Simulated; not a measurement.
All numbers below come from DFT PBE, scalar-relativistic, plane waves, PAW, and for the lanthanide a 4f-in-core norm-conserving potential. All cells share a 690 eV cutoff and Γ-centred k meshes spaced at most about 0.3 Å⁻¹ (2π included). No spin polarisation in the final relaxations.

All energies are static (0 K, no zero-point motion).

Two relaxed structures of TmN:

A.

```
CELL_PARAMETERS angstrom
0.00000 2.39956 2.39956
2.39956 0.00000 2.39956
2.39956 2.39956 0.00000
ATOMIC_POSITIONS crystal
Tm 0.00000 0.00000 0.00000
N 0.50000 0.50000 0.50000
```

B.

```
CELL_PARAMETERS angstrom
0.00000 2.58132 2.58132
2.58132 0.00000 2.58132
2.58132 2.58132 0.00000
ATOMIC_POSITIONS crystal
Tm 0.00000 0.00000 0.00000
N 0.25000 0.25000 0.25000
```

Question: Which would you expect to be lower, and how large is the difference?

Answer: A is lower, by 253 meV/atom. A has the rock salt type, space group Fm-3m (No. 225), 13.8 Å³/atom and a gap of 0.14 eV on its mesh; B has the zinc blende type, space group F-43m (No. 216), 17.2 Å³/atom and a gap of 2.02 eV. Counting N atoms around Tm (those within 1.25 times the shortest such distance or 1.15 times the sum of covalent radii, 1.27 where that leaves under three), A has Tm 6 and B has Tm 4. The denser one is the lower, and pressure would at first widen the difference. In A, Tm has 6 N at 2.40 Å; N is surrounded by 6 Tm at 2.40 Å. In B, Tm is surrounded by 4 N at 2.24 Å; N is surrounded by 4 Tm at 2.24 Å. Both come from invented guesses. The part of the Crystallography Open Database at hand lists TmN in space group No. 225; sharing a group (Fm-3m) doesn't make a cell the listed structure.

Kohn–Sham gaps at this level usually fall short of measured ones. Cells relaxed within their symmetry can be saddle points.

The lanthanide is trivalent by construction, without f bands, f moments or other valences.

Of two of the runs behind this (PBE cell relaxation; inputs of 2 atoms), the shorter needed 17 s of wall time and the longer 32 s, on one thread of Intel Xeon at 2.5 GHz (Skylake/Cascade Lake). Launch command: `dft run input.yaml --threads 1 --pin off --max-ram 2560MiB --backend cpu --events-out ev --progress --plain --runs-dir out`. The hosts were shared, so the times are rough. The program was a development build.
